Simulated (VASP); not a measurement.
# CdS: GW band gap, scheme by scheme

CdS, F-43m (no. 216), 2 atoms in the cell. PBE, GW; PAW potentials Cd_GW, S_GW (PBE set).

| GW scheme | Iterations | Frequency points | Quasiparticle gap on the mesh (eV) | Gap of the starting point on the mesh (eV) | Quasiparticle gap at the zone centre (eV) | Starting gap at the zone centre (eV) | Correction of the gap between the band edges on the mesh (eV) |
|---|---|---|---|---|---|---|---|
| G0W0 low-scaling | 1 | 12 | 1.90 | 1.13 | 1.90 | 1.13 | 0.77 |
| G0W0 | 1 | 48 | 1.93 | 1.13 | 1.93 | 1.13 | 0.80 |
| evGW | 4 | 48 | 2.38 | 1.13 | 2.38 | 1.13 | 1.25 |
| QSGW | 5 | 48 | 2.81 | 1.13 | 2.81 | 1.13 | 1.69 |

Limits: the gaps are those between levels on the mesh, so a band edge that lies off it isn't seen; rows 3, 4: the gap still moves in the last iteration.

## Input of the first row

INCAR.step1:
```
  PREC = Accurate
  ENCUT = 300
  ISMEAR = 0
  SIGMA = 0.05
  LASPH = True
  LREAL = False
  GGA = PE
  ALGO = Normal
  EDIFF = 1E-8
  NELM = 150
  LWAVE = True
  LCHARG = False
  KPAR = 4
```

INCAR.step2, as INCAR.step1 but for:
```
- ALGO = Normal
- NELM = 150
+ ALGO = Exact
+ NELM = 1
+ ISTART = 1
+ NBANDS = 236
+ LOPTICS = True
```

INCAR.step3:
```
  PREC = Accurate
  ENCUT = 300
  ISMEAR = 0
  SIGMA = 0.05
  LASPH = True
  LREAL = False
  GGA = PE
  ALGO = G0W0R
  NBANDS = 236
  NBANDSGW = 13
  ENCUTGW = 160
  NOMEGA = 12
  PRECFOCK = Fast
  ISTART = 1
  LWAVE = False
  LCHARG = False
  MAXMEM = 1800
  LFOCKSTD = True
```

KPOINTS:
```
k-points
0
Gamma
  4 4 4
```

POSCAR:
```
CdS
1.0
    0.0000000000      2.9165000000      2.9165000000
    2.9165000000      0.0000000000      2.9165000000
    2.9165000000      2.9165000000      0.0000000000
Cd S
1 1
Direct
    0.0000000000      0.0000000000      0.0000000000
    0.7500000000      0.7500000000      0.7500000000
```

Commands (each step's output is kept before the next begins):
```
cat potpaw_PBE.64/Cd_GW/POTCAR potpaw_PBE.64/S_GW/POTCAR > POTCAR
cp INCAR.step1 INCAR
mpirun -np 4 vasp_std > vasp.out
cp INCAR.step2 INCAR
mpirun -np 4 vasp_std > vasp.out
cp INCAR.step3 INCAR
mpirun -np 4 vasp_std > vasp.out
```

Changes of the last row against the first:
```
(step 3)
- ALGO = G0W0R
- NBANDSGW = 13
- NOMEGA = 12
- MAXMEM = 1800
- LFOCKSTD = True
+ ALGO = QPGW
+ NBANDSGW = 19
+ NOMEGA = 48
+ NELMGW = 5
+ LOPTICS = True
+ LPEAD = True
+ KPAR = 4
```

VASP 6.6.1 took 484 s on 4 cores (AMD EPYC 9R45 (Zen 5)), a shared host.
